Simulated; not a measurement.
The calculation used DFT PBE, scalar-relativistic, plane waves, PAW. Settings: cutoff 420 eV, Γ-centred meshes spaced at most about 0.3 Å⁻¹, and about 0.25 Å⁻¹ or finer for metals (2π included), Gaussian smearing. No spin polarisation.

Each guess is relaxed in cell and atoms at zero pressure, on a coarse mesh first where it starts far from rest and then on a converged one. The steps can't lower the symmetry of the start, but it can rise. Energies are static (0 K, no zero-point motion).

Two unrelaxed guesses for LaNb2F3:

Guess 1.

```
CELL_PARAMETERS angstrom
2.58619 1.49313 4.13030
-2.58619 1.49313 4.13030
0.00000 -2.98627 4.13030
ATOMIC_POSITIONS crystal
La 0.00000 0.00000 0.00000
Nb 0.62344 0.62344 0.62344
Nb 0.37656 0.37656 0.37656
F 0.00000 0.50000 0.00000
F 0.50000 0.00000 0.00000
F 0.00000 0.00000 0.50000
```

Guess 2.

```
CELL_PARAMETERS angstrom
5.18430 0.00000 0.00000
-2.59215 4.48973 0.00000
0.00000 0.00000 4.03538
ATOMIC_POSITIONS crystal
La 0.00000 0.00000 0.50000
Nb 0.33333 0.66667 0.50000
Nb 0.66667 0.33333 0.50000
F 0.33333 0.66667 0.00000
F 0.66667 0.33333 0.00000
F 0.00000 0.00000 0.00000
```

Task: Where do they end, and which end is lower?

Result: Guess 2 ends lower, by 12 meV/atom. Guess 1: R-3m at 15.9 Å³/atom → R-3m at 17.4 Å³/atom; Guess 2: P6/mmm at 15.7 Å³/atom → P6/mmm at 17.9 Å³/atom. Counting F atoms around La and Nb (those within 1.25 times the shortest such distance or 1.15 times the sum of covalent radii), the end of guess 1 has La 6, Nb 3 and the end of guess 2 has La 2, Nb 2. End of guess 1. Conventional cell: a = 5.186 Å, c = 13.454 Å. La is surrounded by 6 F at 2.70 Å, 6 Nb at 3.05 Å and 2 Nb at 3.89 Å; around Nb lie 3 F at 2.23 Å, 3 La at 3.05 Å, 3 Nb at 3.22 Å, 6 F at 3.84 Å and 1 La at 3.89 Å; F is surrounded by 2 Nb at 2.23 Å, 4 F at 2.59 Å and 2 La at 2.70 Å. End of guess 2. Conventional cell: a = 5.338 Å, c = 4.355 Å. La is surrounded by 2 F at 2.18 Å and 6 Nb at 3.08 Å; around Nb lie 2 F at 2.18 Å, 3 La at 3.08 Å and 3 Nb at 3.08 Å; around F on a site of symmetry -6m2 lie 2 Nb at 2.18 Å; 1 more site not described.

Ends held by symmetry can be saddle points. Neither end is the lowest form computed: that has space group P-3m1 (No. 164) and lies 15 meV/atom below the better end. For metals, differences of a few meV/atom aren't resolved. A magnetic state wasn't ruled out in cells without spin, among them P6/mmm, R-3m. Some candidate types were left out of the draw beforehand, so a known form may be missing.
